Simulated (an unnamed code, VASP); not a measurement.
# Au in VASP and in the unnamed code

```xyz
1
Lattice="0.0000 2.0821 2.0821 2.0821 0.0000 2.0821 2.0821 2.0821 0.0000" Properties=species:S:1:pos:R:3 pbc="T T T"
Au    0.0000    0.0000    0.0000
```

Alike in both runs: task single point; functional PBE; k mesh 18 × 18 × 18; occupations gaussian, width 0.05 eV; no spin polarisation.

```csv
,VASP,unnamed code
version,VASP 6.6.1,unnamed code
potentials or method,"VASP PAW PBE potentials, release 64 (Au)","scalar-relativistic, plane waves, PAW"
plane-wave cutoff (eV),520,420
valence electrons in the cell,11,19
```

The unnamed code gave:

| Item | Value |
| --- | --- |
| gap on the k mesh at the Fermi level (eV) | none |
| pressure (GPa) | -0.6 |

Q: Estimate VASP's values.

A: gap on the k mesh at the Fermi level (eV): none; pressure (GPa): -0.9.

A gap of «none» marks a metal or a gap that the smearing closes. The two sets of potentials don't hold the same shells in valence.

The runs have no spin-orbit coupling, so splittings on Au are missing.
